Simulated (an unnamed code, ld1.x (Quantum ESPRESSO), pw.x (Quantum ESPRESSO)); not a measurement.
## N (Z = 7) (sc): variants of one TM potential in the solid

nitrogen (N), norm-conserving Troullier–Martins (Kleinman–Bylander form), made with ld1.x (Quantum ESPRESSO) 7.5 (PBE, scalar-relativistic). Core [He], reference 2s2 2p3. Waves: 2p (bound): rc 1.50 bohr; 3d channel at 0.3 Ry: rc 1.30 bohr; 2s (bound): rc 1.00 bohr. Local part: the s channel. Core correction: a·sin(br)/r model core inside 0.60 bohr.

Crystal test: sc N in pw.x 7.5, no spin, 17³ k-points, Fermi–Dirac smearing 0.01 Ry, cutoffs set for each file from its atomic test. The reference is all-electron LAPW (unnamed code) with the same functional, mesh and smearing; V0 and B0 come from Birch–Murnaghan fits to the pressures at five volumes. Errors are pseudo minus all-electron; Δ is the rms difference of the E(V) curves that follow from these fits, minima aligned, over ±6 % about the mean V0. Mesh and smearing are coarse, so the numbers serve the comparison and aren't converged zero-temperature values; the lattice is a test structure that the element need not adopt. Spin polarisation is left out.

All-electron: a0 = 1.866 Å (V0 = 6.50 Å³/atom), B0 = 181.9 GPa.

```csv
change,cutoffs (Ry),pw.x,a0 (Å),a0 error (%),B0 error (%),Δ (meV/atom),mean pressure error (GPa)
base,170/680,converged,1.868,+0.08,-0.3,0.6,+0.44
core correction a·sin(br)/r model core inside 1.18 bohr,170/680,converged,1.868,+0.09,-0.4,0.7,+0.48
"type PAW; waves now 2s (bound): rcut 0.85, rcutus 1.00 bohr; 2s channel at 3.2 Ry: rcut 0.85, rcutus 1.00 bohr; 2p (bound): rcut 1.30, rcutus 1.50 bohr; 2p channel at 2.7 Ry: rcut 1.30, rcutus 1.50 bohr; 3d channel at 0.3 Ry: rcut 1.15, rcutus 1.30 bohr; 3d channel at 1.65 Ry: rcut 1.15, rcutus 1.30 bohr; local potential all-electron potential smoothed inside 0.75 bohr (lloc = -2); augmentation PSQ, inside the norm-conserving radii",55/560,failed (cdiaghg: S matrix not positive definite),–,–,–,–,–
wave 3d channel at 0.3 Ry: rc 1.30 bohr becomes 3d channel at 0.3 Ry: rc 1.54 bohr,170/680,converged,1.868,+0.08,-0.3,0.6,+0.44
wave 3d channel at 0.3 Ry: rc 1.30 bohr becomes 3d channel at 5.51 Ry: rc 1.30 bohr,170/680,converged,1.868,+0.09,-0.3,0.7,+0.47
```

(1) Give the row for: wave 2p (bound): rc 1.50 bohr becomes 2p (bound): rc 1.42 bohr.

Results:

(1) pw.x: converged; mean pressure error (GPa): +0.26; a0 (Å): 1.867; a0 error (%): +0.05; B0 error (%): -0.2; Δ (meV/atom): 0.4.

Cost: 6 of the runs behind this took 0.61 to 1 s of wall time each (median 0.61 s), on one thread of Arm Neoverse V2. The hosts were shared, so the times are rough.
